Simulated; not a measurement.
Pressure against volume in TaSi₂

The cell was found from a proposed guess, not taken from experiment.

Level of theory: DFT PBE, scalar-relativistic, plane waves, PAW. Cutoff 420 eV, Γ-centred 6×6×6 mesh (9-atom cell), Gaussian smearing of 0.10 eV, no spin polarisation.

```cif
data_structure
_symmetry_space_group_name_H-M 'P 1'
_symmetry_Int_Tables_number 1
_cell_length_a 4.8061
_cell_length_b 4.8061
_cell_length_c 6.5974
_cell_angle_alpha 90.000
_cell_angle_beta 90.000
_cell_angle_gamma 120.000
_cell_volume 131.97
loop_
_atom_site_label
_atom_site_type_symbol
_atom_site_fract_x
_atom_site_fract_y
_atom_site_fract_z
_atom_site_occupancy
Ta1 Ta 0.50000 0.00000 0.50000 1
Ta2 Ta 0.00000 0.50000 0.16667 1
Ta3 Ta 0.50000 0.50000 0.83333 1
Si1 Si 0.15891 0.31783 0.50000 1
Si2 Si 0.31783 0.15891 0.16667 1
Si3 Si 0.84109 0.15891 0.83333 1
Si4 Si 0.84109 0.68217 0.50000 1
Si5 Si 0.68217 0.84109 0.16667 1
Si6 Si 0.15891 0.84109 0.83333 1
```

The cell was set to several volumes, with shape and atoms relaxed at each where symmetry leaves them free. Pressure is positive in compression, and energies count from the lowest row. No row has a gap on its mesh.

| row | V (Å³/atom) | P (GPa) | ΔE (meV/atom) |
| --- | --- | --- | --- |
| 1 | 12.904 | 30.69 | 150.4 |
| 2 | 13.344 | ? | ? |
| 3 | 13.784 | 12.89 | 33.4 |
| 4 | 14.224 | 5.93 | 7.9 |
| 5 | 14.663 | 0.00 | 0.0 |
| 6 | 15.103 | -5.04 | 7.1 |
| 7 | 15.543 | -9.30 | 27.0 |
| 8 | 16.130 | -14.00 | 69.9 |

Problem. Find B = −V·ΔP/ΔV from rows 4 and 6 and from rows 1 and 3, and from the two its slope B′ and its value B0 at zero pressure.

Solution. Rows 4 and 6 give −(14.224 + 15.103)/2 × (-5.04 − (5.93))/(15.103 − 14.224) = 183.0 GPa at a mean pressure of 0.44 GPa. Rows 1 and 3 give −(12.904 + 13.784)/2 × (12.89 − (30.69))/(13.784 − 12.904) = 269.9 GPa at a mean pressure of 21.79 GPa. So B′ = (269.9 − 183.0)/(21.79 − (0.44)) = 4.07 and B0 = 183.0 − 4.07 × (0.44) = 181.2 GPa. A third-order Birch–Murnaghan fit to all the energies gives B0 = 181.4 GPa and B′ = 4.4.

Problem. Estimate the pressure and energy of row 2.

Solution. From row 5, V0 = 14.663 × (1 + (0.00)/181.2) = 14.663 Å³/atom. Murnaghan's form P = (B0/B′)·[(V0/V)^B′ − 1] gives (181.2/4.07) × [(14.663/13.344)^4.07 − 1] = 20.82 GPa; the computed pressure is 21.07 GPa, so the estimate is off by -0.25 GPa. The work of compression from row 3, with the mean of the two pressures, gives ΔE = 33.4 + (20.82 + 12.89)/2 × (13.784 − 13.344)/160.2 × 1000 = 79.7 meV/atom (1 eV/Å³ = 160.2 GPa); the computed value is 79.7 meV/atom.

Spin–orbit coupling, which can matter for Ta, is left out. The cell is a metal run without spin; a magnetic state may lie lower. All volumes keep the k mesh of the relaxed cell. A later test with randomly moved atoms came back to the same energy, though modes that don't fit the test's cell weren't probed.

Wall times with 9 atoms in the input, where recorded: PBE cell relaxation (2 runs), 8.2 to 19 s each; PBE fixed-volume relaxation (7 runs), 16 to 20 s each. They ran on one thread of AMD EPYC 9R45 (Zen 5). Launch command: `dft run input.yaml --threads 1 --pin off --max-ram 2560MiB --backend cpu --events-out ev --progress --plain --runs-dir out`. The times give a sense of scale, and aren't a controlled comparison. The hosts were shared, and the program was a development build.
